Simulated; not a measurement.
# ZrS2: a single-point run

The task is a single-point run on ZrS2. The structure is shown as the input types it. The cell is built on a prototype (CdCl2 type) and needn't be the phase found in nature.

Method: density functional or hybrid calculation with the settings of its input, plane waves (as first typed).

5 further runs of the same task are left out: 1 for a known fault of the program, 4 that didn't finish.

### 1 The system as given

It takes space group R-3m (No. 166, trigonal). The conventional cell has a = 3.679 Å, b = 3.679 Å, c = 17.968 Å, α = 90.00°, β = 90.00°, γ = 120.00°. Zr (site symmetry -3m) has 6 S at 2.57 Å as nearest neighbours. S (site symmetry 3m) has 3 Zr at 2.57 Å as nearest neighbours.

The input asks for a charge of +0.1 e on the cell.

As a file:

```
Zr S
1.0
     1.83946    1.06201    5.98935
    -1.83946    1.06201    5.98935
     0.00000   -2.12402    5.98935
Zr S
1 2
Direct
  0.00000 0.00000 0.00000
  0.25323 0.25323 0.25323
  0.74677 0.74677 0.74677
```

### 2 The run

input.yaml

```yaml
crystal:
  lattice:
    - [1.8394582232, 1.0620117003, 5.9893517665]
    - [-1.8394582232, 1.0620117003, 5.9893517665]
    - [0.0, -2.1240234006, 5.9893517665]
  atoms:
    - { symbol: Zr, position: [0.0, 0.0, 0.0] }
    - { symbol: S, position: [0.2532313291, 0.2532313291, 0.2532313291] }
    - { symbol: S, position: [0.7467686709, 0.7467686709, 0.7467686709] }
kpoints:
  mp_grid: { grid: [6, 6, 6] }
hamiltonian:
  xc: pbe
scf:
  occupations: { method: fixed }
  n_extra_bands: 4
  max_iter: 79
output:
  forces: true
  stress: true
  eigenvalues: true
total_charge: 0.1
```

On the command line:

```bash
$ dft run input.yaml --threads 4 --pin off --max-ram 3686MiB --backend cpu --events-out ev --progress --plain --runs-dir out
```

Q: Will this input give a usable result? If not, why, and what should change?

The run ended at the input check. Its message: «inconsistent input (total_charge, scf.occupations.method): 0.1 gives a fractional electron count (23.900) which fixed/explicit occupations and the σ = 0 step fill (a smearing width below the step floor) cannot realise ...»

The typed charge leaves an electron count that fixed occupations can't fill in whole bands.

Remedy: remove the charge, or use smearing if the charged cell is meant.
